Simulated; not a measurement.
# BeTe: rattling a relaxed structure

The cell was reached from a generator's guess, though it ends in a space group that the Crystallography Open Database lists for this formula.

Theory: DFT PBE, scalar-relativistic, plane waves, PAW. Settings: cutoff 420 eV, Γ-centred mesh 10×10×10 on the computed 2-atom cell, Gaussian smearing of 0.02 eV; no spin polarisation.

The cell below (2 atoms, space group F-43m (No. 216)) is relaxed within its symmetry.

```xyz
2
Lattice="-2.0025 2.0025 2.8320 2.0025 -2.0025 2.8320 2.0025 2.0025 -2.8320" Properties=species:S:1:pos:R:3 pbc="T T T"
Be    0.0000    0.0000    0.0000
Te    2.0025    0.0000    1.4160
```

For the test a repeat of it with 4 atoms (edges 4.01, 4.01, 6.94 Å) was strained at random (σ = 1.5 % a component), the atoms were moved at random (σ = 0.10 Å), and all was relaxed again on a coarse 6×6×6 mesh (in the run’s order of axes) with 0.10 eV smearing, with no symmetry imposed.

Spin–orbit coupling, which can matter for Te, is left out.

Question: Is the structure stable against such a distortion?

Answer: It returns, within 1 meV/atom of the unmoved cell on that mesh and with the same symmetry when read at 0.1 Å. So it is stable against the distortions that fit this cell and that this random move excites. Modes that don't fit the cell aren't tested.

Wall time of the runs, where recorded: PBE single point (4 atoms), 12 s; PBE cell relaxation (2 runs, 2 to 4 atoms), 30 s to 1.9 min each. They ran on one thread of Arm Neoverse V1. Each time covers all that its run computed. The hosts were shared, so the times are rough. The program was a development build.
